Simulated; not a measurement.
A field-response calculation (clamped ions) of ZrTi3O8 on the sites of tetragonal HfO2 (relaxed group Pmm2) (no longer in that coordination) with the program, at the level r2SCAN. The geometry is the r2SCAN minimum.

input.yaml:
```yaml
crystal:
  lattice:
    - [3.7033150661, 0.0, 0.0]
    - [0.0, 6.3358515535, 0.0]
    - [0.0, 0.0, 5.5815963284]
  atoms:
    - { symbol: Zr, position: [0.5, 0.0, 0.521071482] }
    - { symbol: Ti, position: [0.0, 0.7492129133, -0.0419115828] }
    - { symbol: O, position: [0.5, 0.722369017, 0.3588741942] }
    - { symbol: O, position: [0.0, 0.0, 0.1440934243] }
    - { symbol: O, position: [0.0, 0.0, 0.6775464059] }
    - { symbol: O, position: [0.5, 0.7513259417, 0.8398640699] }
    - { symbol: Ti, position: [0.5, 0.5, 0.5583314626] }
    - { symbol: Ti, position: [0.0, 0.2507870867, -0.0419115828] }
    - { symbol: O, position: [0.5, 0.277630983, 0.3588741942] }
    - { symbol: O, position: [0.0, 0.5, 0.1158644007] }
    - { symbol: O, position: [0.0, 0.5, 0.669439462] }
    - { symbol: O, position: [0.5, 0.2486740583, 0.8398640699] }
kpoints:
  mp_grid: { grid: [6, 4, 4] }
hamiltonian:
  xc: r2scan
scf:
  occupations: { method: fixed }
dielectric: {}
```

It took 88 s on 1 × NVIDIA H100 80GB HBM3 with 2 threads of AMD EPYC 7R13 Processor (Zen 3), with other jobs on the host, load about 1.5 per core; peak host memory 3.8 GiB.

What the program printed (shortened):
```
Pseudopotential: Zr, paw, valence charge 12, recommended cutoff 500 eV (meta_gga)
Pseudopotential: Ti, paw, valence charge 12, recommended cutoff 500 eV (meta_gga)
Pseudopotential: O, paw, valence charge 6, recommended cutoff 500 eV (meta_gga)
Functional definition: r2SCAN
Crystal: 12 atoms, lattice volume = 130.965 Å³
Basis set: ecut = 500 eV, 3347 PW (Γ)
Bands: 60, of which v1, the nominal top of the filled ones, is band 48 counted from 1 (47 counted from 0)
Symmetry: 4 space group operations
k-points: 52 of 96 (irreducible under 1 space group operation, time reversal used)
SCF iter   1: HF=-16275.869695 eV  Δρ=2.42e-2  dr2=9.07e-1
preconditioner: auto → Resta (q_TF=auto, 2.591 Å⁻¹)  ε∞=5.5  [insulator: Δε(μ)=3.705 eV  ℏωp=27.1 eV]
SCF iter   2: HF=-16275.991694 eV  Δρ=1.25e-2  dr2=1.28e-1
SCF iter   3: HF=-16275.976944 eV  Δρ=4.29e-3  dr2=1.40e-2
SCF iter   4: HF=-16275.977408 eV  Δρ=1.78e-3  dr2=3.30e-3
SCF iter   5: HF=-16275.977002 eV  Δρ=5.08e-4  dr2=2.69e-4
SCF iter   6: HF=-16275.976646 eV  Δρ=1.81e-4  dr2=3.95e-5
SCF iter   7: HF=-16275.976498 eV  Δρ=8.10e-5  dr2=9.52e-6
SCF iter   8: HF=-16275.977102 eV  Δρ=2.20e-5  dr2=6.50e-7
SCF iter   9: HF=-16275.977102 eV  Δρ=1.40e-5  dr2=2.51e-7
SCF iter  10: HF=-16275.977102 eV  Δρ=3.29e-6  dr2=1.56e-8
SCF iter  11: HF=-16275.977102 eV  Δρ=1.67e-6  dr2=3.36e-9
SCF iter  12: HF=-16275.977102 eV  Δρ=9.42e-7  dr2=1.03e-9
SCF iter  13: HF=-16275.977102 eV  Δρ=1.81e-7  dr2=4.92e-11
SCF 1 converged in 13 iterations: F = -16275.977102 eV  dr2 = 4.92e-11
SCF 1 converged in 6 iterations: F = -16275.742776 eV  dr2 = 1.14e-8
Free energy (F): -16275.977102 eV
Fermi energy:    8.512431 eV
--- Dielectric response (ions clamped): 3 representative field directions + reference, inside a basis on a mesh of 96 k-points ---
  ε∞ (high-frequency dielectric tensor):
        5.668504     0.000000     0.000000
        0.000000     6.987605     0.000000
        0.000000     0.000000     4.482556
  Born effective charges Z* (e; rows j = field, columns β = displacement):
    site 0:
         5.18107    0.00000    0.00000
         0.00000    7.07336    0.00000
         0.00000    0.00000    4.14695
    site 1:
         5.82781    0.00000    0.00000
         0.00000    7.42630   -0.13535
         0.00000    0.25762    3.67364
    site 2:
        -1.21217    0.00000    0.00000
         0.00000   -4.77640    0.45133
         0.00000    0.42580   -2.15873
    site 3:
        -1.41541    0.00000    0.00000
         0.00000   -5.15604    0.00000
         0.00000    0.00000   -2.38841
    site 4:
        -3.80292    0.00000    0.00000
         0.00000   -2.24288    0.00000
         0.00000    0.00000   -1.89797
    site 5:
        -4.56049    0.00000    0.00000
         0.00000   -1.90230    0.04954
         0.00000   -0.10981   -1.78564
    site 6:
         5.26659    0.00000    0.00000
         0.00000    6.13011    0.00000
         0.00000    0.00000    3.92862
    site 7:
         5.82781    0.00000    0.00000
         0.00000    7.42630    0.13535
         0.00000   -0.25762    3.67364
    site 8:
        -1.21217    0.00000    0.00000
         0.00000   -4.77640   -0.45133
         0.00000   -0.42580   -2.15873
    site 9:
        -0.99379    0.00000    0.00000
         0.00000   -5.43417    0.00000
         0.00000    0.00000   -1.53253
    site 10:
        -4.34584    0.00000    0.00000
         0.00000   -1.86556    0.00000
         0.00000    0.00000   -1.71520
    site 11:
        -4.56049    0.00000    0.00000
         0.00000   -1.90230   -0.04954
         0.00000    0.10981   -1.78564
  ε∞ is read to err by 2.6e-2, Z* by 2.9e-2 e
```

The electronic dielectric tensor ε∞ is 5.67, 6.99 and 4.48 along x, y and z. Born charges, averaged over directions: Zr +5.47, Ti +5.11 to +5.64, O -2.99 to -2.64 e. The program notes that the ground state's band table doesn't vouch for all the bands that the response reads.

The calculation is spin-unpolarised, and the structure need not be a phase that has been made.
